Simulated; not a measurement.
# YCu (Fm-3m): band structure with PBE

Aim: the band structure of YCu with PBE.

All numbers are computed with an electronic-structure code; they aren't measurements. Logs are shortened: lines on timing, memory, paths and dates and some standing lists are left out, and cuts for length are marked.

### 1 Starting point

Symmetry: Fm-3m, No. 225, cubic system. Conventional cell: a = 5.756 Å, b = 5.756 Å, c = 5.756 Å, α = 90.00°, β = 90.00°, γ = 90.00°. Around Y (site symmetry m-3m) lie 6 Cu at 2.88 Å. Cu (site symmetry m-3m) has 6 Y at 2.88 Å as nearest neighbours.

The cell was built by a generator and needn't be a form met in nature.

### 2 Band structure, PBE, spin-orbit coupling, no magnetisation

input.yaml reads:

```yaml
crystal:
  lattice:
    - [0.0, 2.878, 2.878]
    - [2.878, 0.0, 2.878]
    - [2.878, 2.878, 0.0]
  atoms:
    - { symbol: "Y", position: [0.5, 0.5, 0.5] }
    - { symbol: Cu, position: [0.0, 0.0, 0.0] }
hamiltonian:
  xc: pbe
  pseudopotentials: { kind: paw_fr }
magnetization:
  noncollinear: true
  spin_orbit: true
kpoints:
  mp_grid: { grid: [6, 6, 6] }
  band_path:
    path:
      - [[0.0, 0.0, 0.0], [0.5, 0.0, 0.5], [0.5, 0.25, 0.75], [0.375, 0.375, 0.75], [0.0, 0.0, 0.0], [0.5, 0.5, 0.5], [0.625, 0.25, 0.625], [0.5, 0.25, 0.75], [0.5, 0.5, 0.5], [0.375, 0.375, 0.75]]
      - [[0.625, 0.25, 0.625], [0.5, 0.0, 0.5]]
    npoints: 14
scf:
  occupations: { method: fermi_dirac, width: 0.05 }
  n_extra_bands: 6
output:
  forces: true
  stress: true
  eigenvalues: true
  fatbands: true
  write_density: true
  write_potential: true
  elf: true
  volumetric_format: npy
```

Potentials or basis: built-in PAW.

The run is started by

```console
$ dft run input.yaml --threads 2 --pin off --max-ram 5632MiB --backend cpu --events-out ev --progress --plain --runs-dir out
```

What it wrote:

```text
Warning: RAYON_NUM_THREADS=2 ignored (pool sized by the plan → 2); use --threads N
scf.n_extra_bands = 6 over 30 filled bands (N_el = 30.0): the run solves 36 bands
Engine: dft, aarch64-unknown-linux-gnu
Pseudopotentials: kind: paw_fr
Pseudopotential: Y, paw_fr, valence charge 11, recommended cutoff 420 eV (normal), Y.paw#standard-fr
Pseudopotential: Cu, paw_fr, valence charge 19, recommended cutoff 420 eV (normal), Cu.paw#standard-fr
Functional definition: PBE
  parameter kappa = 0.804
  parameter beta = 0.06672455060314922
  exchange = pbe_x(kappa = kappa, mu = beta*pi^2/3)
  correlation = pbe_c(beta = beta)
non-collinear run that drives no moment, with spin-orbit: no starting moment large enough to seed its density (crystal.atoms[].spin), no starting occupations that ask for one, no magnetisation constraint and no magnetic field, so the semilocal B_xc is pinned to zero
Crystal: 2 atoms, lattice volume = 47.676 Å³
Basis set: ecut = 420 eV, 941 PW (Γ), exchange–correlation on 60×60×60 points (8 copies of the dense FFT grid, shifted against one another)
Bands: 36, of which v1, the nominal top of the filled ones, is band 30 counted from 1 (29 counted from 0)
Symmetry: 48 space group operations + 48 with time reversal
Magnetic group: BNS 225.117 (UNI 1619), of the structure as read, at distance tolerance 3.6e-5 Å
k-points: 16 of 216
Projection manifold: j_resolved (fully-relativistic pseudo-atomic orbitals)
Non-local potential: Y, projectors of the file, l = 0: 3, l = 1: 4, l = 2: 4, l = 3: 2
Non-local potential: Cu, projectors of the file, l = 0: 3, l = 1: 4, l = 2: 6, l = 3: 2
PAW form: soft (Blöchl's): semilocal exchange-correlation on the pseudo side does not see the compensation charge
PAW one-centre angular grid: Y, 590 points (default); XC on 64 Gauss nodes
PAW one-centre angular grid: Cu, 590 points (default); XC on 64 Gauss nodes
Initial density: superposition of atomic densities (chi_scale 0.1, normalization cell, long waves kept (reshape's long-wave potential 0.00 eV rms))
Initial wavefunctions: pseudopotential atomic-orbital guess
Functional: x = pbe(κ = 0.804, μ = 0.2195149727645171), c = pbe(β = 0.06672455060314922)
SCF iter   1: F=—  HF=-10482.800260 eV  |F-HF|=—  |Δ(HF+E_count)|=         —  Δρ=6.21e-1  dr2=1.53e2  dr2_m=0.00e0 (ungated)  ethr=3.10e-3  |M|=0.00e0 ∫|m|=0.00e0 μB  |m|>n=0.0e0 m-floor=0.0e0 τ_xc=0.0e0  β_m=0.30  ⟨swp⟩=7.4  Hψ=1349  notcnv=0
preconditioner: auto → Kerker (q_TF=auto, 2.526 Å⁻¹)  [metal: Δε(μ)=0.085 eV  Ē_g=2.819 eV  σ=0.050 eV  W_gap=0.40  n_scr=14 (ndim 8)  ℏωp=20.1 eV  f_vac=0.000  D(μ)=4.60/eV (n_scr^D=58)]
spin=Noncollinear: Kerker preconditioning applied to the charge; magnetization (m_x, m_y, m_z) channels mix plain (no charge-response kernel on spin).
SCF iter   2: F=—  HF=-10484.231517 eV  |F-HF|=—  |Δ(HF+E_count)|=    1.43e0  Δρ=2.97e-1  dr2=2.16e1  dr2_m=0.00e0 (ungated)  ethr=3.10e-3  |M|=0.00e0 ∫|m|=0.00e0 μB  |m|>n=0.0e0 m-floor=0.0e0 τ_xc=0.0e0  β_m=0.25  ⟨swp⟩=3.9  Hψ=870  notcnv=0  defer=6
SCF iter   3: F=—  HF=-10476.063947 eV  |F-HF|=—  |Δ(HF+E_count)|=    8.17e0  Δρ=1.30e-1  dr2=4.21e0  dr2_m=0.00e0 (ungated)  ethr=3.10e-3  |M|=0.00e0 ∫|m|=0.00e0 μB  |m|>n=0.0e0 m-floor=0.0e0 τ_xc=0.0e0  β_m=0.40  ⟨swp⟩=3.0  Hψ=790  notcnv=0  defer=6
SCF iter   4: F=—  HF=-10474.996297 eV  |F-HF|=—  |Δ(HF+E_count)|=    1.07e0  Δρ=1.69e-2  dr2=1.29e-1  dr2_m=0.00e0 (ungated)  ethr=3.10e-3  |M|=0.00e0 ∫|m|=0.00e0 μB  |m|>n=0.0e0 m-floor=0.0e0 τ_xc=0.0e0  β_m=0.70  ⟨swp⟩=3.0  Hψ=674  notcnv=0  defer=6
SCF iter   5: F=—  HF=-10475.162113 eV  |F-HF|=—  |Δ(HF+E_count)|=   1.66e-1  Δρ=5.15e-2  dr2=8.42e-1  dr2_m=0.00e0 (ungated)  ethr=4.30e-4  |M|=0.00e0 ∫|m|=0.00e0 μB  |m|>n=0.0e0 m-floor=0.0e0 τ_xc=0.0e0  β_m=0.60  ⟨swp⟩=2.1  Hψ=628  notcnv=0  defer=6  recentre
SCF iter   6: F=—  HF=-10475.057268 eV  |F-HF|=—  |Δ(HF+E_count)|=   1.05e-1  Δρ=2.33e-2  dr2=1.96e-1  dr2_m=0.00e0 (ungated)  ethr=4.30e-4  |M|=0.00e0 ∫|m|=0.00e0 μB  |m|>n=0.0e0 m-floor=0.0e0 τ_xc=0.0e0  β_m=0.80  ⟨swp⟩=2.0  Hψ=499  notcnv=0  defer=6
SCF iter   7: F=—  HF=-10475.041097 eV  |F-HF|=—  |Δ(HF+E_count)|=   1.62e-2  Δρ=1.49e-2  dr2=8.68e-2  dr2_m=0.00e0 (ungated)  ethr=4.30e-4  |M|=0.00e0 ∫|m|=0.00e0 μB  |m|>n=0.0e0 m-floor=0.0e0 τ_xc=0.0e0  β_m=0.55  ⟨swp⟩=1.3  Hψ=290  notcnv=0  defer=6
SCF iter   8: F=—  HF=-10475.032722 eV  |F-HF|=—  |Δ(HF+E_count)|=   8.37e-3  Δρ=8.26e-3  dr2=2.92e-2  dr2_m=0.00e0 (ungated)  ethr=2.89e-4  |M|=0.00e0 ∫|m|=0.00e0 μB  |m|>n=0.0e0 m-floor=0.0e0 τ_xc=0.0e0  β_m=0.35  ⟨swp⟩=1.8  Hψ=326  notcnv=0  defer=6
SCF iter   9: F=—  HF=-10475.029703 eV  |F-HF|=—  |Δ(HF+E_count)|=   3.02e-3  Δρ=4.45e-3  dr2=8.93e-3  dr2_m=0.00e0 (ungated)  ethr=9.75e-5  |M|=0.00e0 ∫|m|=0.00e0 μB  |m|>n=0.0e0 m-floor=0.0e0 τ_xc=0.0e0  β_m=0.30  ⟨swp⟩=1.0  Hψ=340  notcnv=0  defer=6
SCF iter  10: F=—  HF=-10475.028321 eV  |F-HF|=—  |Δ(HF+E_count)|=   1.38e-3  Δρ=2.84e-4  dr2=3.59e-5  dr2_m=0.00e0 (ungated)  ethr=2.98e-5  |M|=0.00e0 ∫|m|=0.00e0 μB  |m|>n=0.0e0 m-floor=0.0e0 τ_xc=0.0e0  β_m=0.65  ⟨swp⟩=2.0  Hψ=382  notcnv=0  defer=6
SCF iter  11: F=—  HF=-10475.028324 eV  |F-HF|=—  |Δ(HF+E_count)|=   2.48e-6  Δρ=1.22e-4  dr2=4.41e-6  dr2_m=0.00e0 (ungated)  ethr=1.20e-7  |M|=0.00e0 ∫|m|=0.00e0 μB  |m|>n=0.0e0 m-floor=0.0e0 τ_xc=0.0e0  β_m=0.83  ⟨swp⟩=2.1  Hψ=386  notcnv=0  defer=6
SCF iter  12: F=—  HF=-10475.028325 eV  |F-HF|=—  |Δ(HF+E_count)|=   1.10e-6  Δρ=3.64e-5  dr2=3.61e-7  dr2_m=0.00e0 (ungated)  ethr=1.47e-8  |M|=0.00e0 ∫|m|=0.00e0 μB  |m|>n=0.0e0 m-floor=0.0e0 τ_xc=0.0e0  β_m=0.91  ⟨swp⟩=2.1  Hψ=348  notcnv=0  defer=6
SCF iter  13: F=-10475.028325 eV  HF=-10475.028325 eV  |F-HF|=9.70e-8  |Δ(HF+E_count)|=   6.37e-8  Δρ=1.31e-5  dr2=5.27e-8  dr2_m=0.00e0 (ungated)  ethr=3.33e-10  |M|=0.00e0 ∫|m|=0.00e0 μB  |m|>n=0.0e0 m-floor=0.0e0 τ_xc=0.0e0  ⟨swp⟩=10.0  Hψ=2064  notcnv=0
SCF 1 converged in 13 iterations: F = -10475.028325 eV  dr2 = 5.27e-8
NSCF: frozen V_eff on 142 k-points
SCF converged after 13 iterations
Magnetization: |M| = 0.0000 μB,  M = (+0.0000, +0.0000, +0.0000) μB
Absolute magnetization: 0.0000 μB (∫|m|)
  site 0: m = (+0.0000, +0.0000, +0.0000) μB, |m| = 0.0000 μB  (R = 1.19 Å)
  site 1: m = (+0.0000, +0.0000, +0.0000) μB, |m| = 0.0000 μB  (R = 1.19 Å)
Free energy (F): -10475.028325 eV
Harris-Foulkes:  -10475.028325 eV  (|F-HF|=9.70e-8)
Internal energy: -10475.015531 eV  (E = F + TS)
E sigma→0 (E₀):  -10475.021928 eV
Entropy (-TS):   -0.012794 eV (-6.397 meV/atom)
Fermi energy:    10.488892 eV
--- Per-component energies (eV) ---
  E_band       = -599.185357
  E_kinetic    = 604.042472
  E_local      = -6038.827974  (includes V_loc(G=0)·N_el)
  E_nonlocal   = 435.096382
  E_hartree    = 2607.317624
  E_xc         = -262.088535
  E_vxc        = -313.463857  (∫ρ·V_xc dr)
  E_paw        = -4486.557743  (= ΣΔE_a)
  E_vpaw       = -500.645795  (= ΣTr[D̂ρ^β])
  E_aug_tail   = 0.000327  (compensation charges beyond the density's cutoff)
  E_ewald      = -3333.998082
  E_smearing   = -0.012794  (= −TS)
  E_closure    = -0.000000  (closes the sum)
  Σ components = -10475.028325   (vs F -10475.028325, Δ=0.00e0)
--- Forces (eV/Å), atoms counted from 1 ---
  atom   1  Y      0.00000000     0.00000000     0.00000000
  atom   2  Cu    -0.00000000     0.00000000    -0.00000000
  max |Σ_I F_I| component: 2.16e-29 eV/Å
--- Stress (GPa, compression-positive) ---
       -0.065674       0.000000       0.000000
       -0.000000      -0.065674       0.000000
        0.000000       0.000000      -0.065674
  P = ⅓ Tr σ = -0.0657 GPa (-0.657 kbar)
--- Band table (eV; the first three rows and the last of 16) ---
  k-point 0: bands = ["-102.5532", "-102.5532", "-61.6791", "-61.6791", "-59.0809", "-59.0809", "-59.0809", "-59.0809", "-32.4519", "-32.4519", "-13.3567", "-13.3567", "-11.9021", "-11.9021", "-11.9021", "-11.9021", "4.4235", "4.4235", "6.8512", "6.8512", "6.8512", "6.8512", "7.1032", "7.1032", "7.1032", "7.1032", "7.1707", "7.1707", "12.4641", "12.4641", "12.4641", "12.4641", "12.5395", "12.5395", "13.7607", "13.7607"]
  k-point 1: bands = ["-102.5532", "-102.5532", "-61.6791", "-61.6791", "-59.0809", "-59.0809", "-59.0809", "-59.0809", "-32.4487", "-32.4487", "-13.3740", "-13.3740", "-11.9373", "-11.9373", "-11.9097", "-11.9097", "4.8916", "4.8916", "6.9145", "6.9145", "6.9242", "6.9242", "7.1429", "7.1429", "7.1860", "7.1860", "7.2294", "7.2294", "11.6958", "11.6958", "12.2913", "12.2913", "12.3273", "12.3273", "13.2051", "13.2051"]
  k-point 2: bands = ["-102.5532", "-102.5532", "-61.6791", "-61.6791", "-59.0810", "-59.0810", "-59.0809", "-59.0809", "-32.4422", "-32.4422", "-13.4092", "-13.4092", "-12.0050", "-12.0050", "-11.9249", "-11.9249", "6.1461", "6.1461", "7.0460", "7.0460", "7.0736", "7.0736", "7.2730", "7.2730", "7.3673", "7.3673", "7.3810", "7.3810", "10.0136", "10.0136", "11.3065", "11.3065", "11.3088", "11.3088", "13.6226", "13.6226"]
  k-point 15: bands = ["-102.5532", "-102.5532", "-61.6792", "-61.6792", "-59.0810", "-59.0810", "-59.0810", "-59.0810", "-32.4352", "-32.4352", "-13.4407", "-13.4407", "-12.0278", "-12.0278", "-11.9850", "-11.9850", "6.8563", "6.8563", "7.0162", "7.0162", "7.1692", "7.1692", "7.3563", "7.3563", "7.4820", "7.4820", "7.5453", "7.5453", "10.1365", "10.1365", "10.6329", "10.6329", "11.4255", "11.4255", "14.3840", "14.3840"]
```

Wall time 31 s (2 threads of Arm Neoverse V1, shared host); peak memory 0.55 GiB.

What came out:

```yaml
Free_energy: -10475.0283 eV
Pressure: -0.1 GPa
Band_gap_on_the_k_mesh: none (metal or under the smearing width)
```

Levels at the corners of the path, in eV from the Fermi level:
```
point  band 27  band 28  band 29  band 30  band 31  band 32  band 33  band 34
    Γ    -3.32    -3.32     1.98     1.98     1.98     1.98     2.05     2.05
    X    -2.94    -2.94    -0.44    -0.44     0.63     0.63     3.22     3.22
    W    -2.76    -2.76    -0.19    -0.19    -0.13    -0.13     0.38     0.38
    K    -2.95    -2.95    -0.39    -0.39    -0.34    -0.34     1.52     1.52
    Γ    -3.32    -3.32     1.98     1.98     1.98     1.98     2.05     2.05
    L    -2.61    -2.61    -2.13    -2.13     0.34     0.34     0.34     0.34
    U    -2.95    -2.95    -0.39    -0.39    -0.34    -0.34     1.52     1.52
    W    -2.76    -2.76    -0.19    -0.19    -0.13    -0.13     0.38     0.38
    L    -2.61    -2.61    -2.13    -2.13     0.34     0.34     0.34     0.34
    K    -2.95    -2.95    -0.39    -0.39    -0.34    -0.34     1.52     1.52
    U    -2.95    -2.95    -0.39    -0.39    -0.34    -0.34     1.52     1.52
    X    -2.94    -2.94    -0.44    -0.44     0.63     0.63     3.22     3.22
```
